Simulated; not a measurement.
# Run on HgSe

System: HgSe (zinc blende type), 2 atoms in the cell.

Input (lattice in Å, positions in fractions of it)
```yaml
crystal:
  lattice:
    - [0, 3.135, 3.135]
    - [3.135, 0, 3.135]
    - [3.135, 3.135, 0]
  atoms:
    - { symbol: Hg, position: [0, 0, 0] }
    - { symbol: Se, position: [0.25, 0.25, 0.25] }
kpoints:
  mp_grid: { grid: [6, 6, 6] }
hamiltonian:
  xc: r2scan
  pseudopotentials:
    kind: all_electron
    nuclear_model: point
    lapw: { basis_error: "0.25 meV" }
scf:
  occupations: { method: fermi_dirac, width: 0.02 }
  convergence: { dr2_threshold: "1e-9 eV" }
  max_iter: 300
  n_bands: 50
output:
  forces: true
  stress: true
  eigenvalues: true
```

These are results of r²SCAN, all-electron LAPW, point nucleus in a development build, not measurements.

Results

* Pressure: -18.5 kbar
* Smearing term TS: 0.2 meV/atom
* Electrons in bands: 68
* Irreducible k-points: 16
* CPU time: roughly 50 core-seconds on a shared host

Stress tensor in GPa, compression positive:
```
-1.85  0.00  0.00
 0.00 -1.85  0.00
 0.00  0.00 -1.85
```

The k-mesh is modest, so these values aren't fully converged in k.
